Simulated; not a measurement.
## Vibrational response of Au2S

Level of theory: DFT PBE, scalar-relativistic, plane waves, PAW. Cutoff 420 eV, 4×4×4 k-points (Γ-centred), fixed occupations. No spin polarisation. Phonons by linear response, acoustic sum rule imposed.

Equilibrium structure at this level:
```yaml
crystal:
  lattice:
    - [0.00000, 5.30726, 5.30726]
    - [5.30726, 0.00000, 5.30726]
    - [5.30726, 5.30726, 0.00000]
  atoms:
    - { symbol: S, position: [0.50000, 0.50000, 0.50000] }
    - { symbol: S, position: [0.75000, 0.75000, 0.75000] }
    - { symbol: Au, position: [0.62500, 0.62500, 0.62500] }
    - { symbol: Au, position: [0.62500, 0.62500, 0.12500] }
    - { symbol: Au, position: [0.62500, 0.12500, 0.62500] }
    - { symbol: Au, position: [0.12500, 0.62500, 0.62500] }
```

The cell was found from a structure generator's guess, not taken from experiment. Spin–orbit coupling is left out, which matters for heavy elements.

Task: Is this structure stable against zone-centre distortions?

Result: Yes, at Γ: no optical mode is imaginary. Strains and other wave vectors aren't tested by this run.

Task: List the optical modes at Γ without the LO field (i marks imaginary ones).

Result:
| frequency (meV) | degeneracy | IR intensity of the level ((D/Å)²/amu) |
| --- | --- | --- |
| 5.8 | 3 | 0.00 |
| 10.0 | 2 | 0.00 |
| 11.3 | 3 | 0.60 |
| 19.5 | 1 | 0.00 |
| 44.8 | 3 | 0.00 |
| 48.2 | 3 | 0.35 |

Cost: the PBE phonon run behind this took 83 s (wall time) on 3 threads of Intel Xeon at 2.7 GHz, with a peak memory of 2 GiB. Launch command: `dft run input.yaml --threads 3 --pin off --max-ram 7680MiB --backend cpu --events-out ev --progress --plain --runs-dir out`. The host was shared, and the program was a development build.
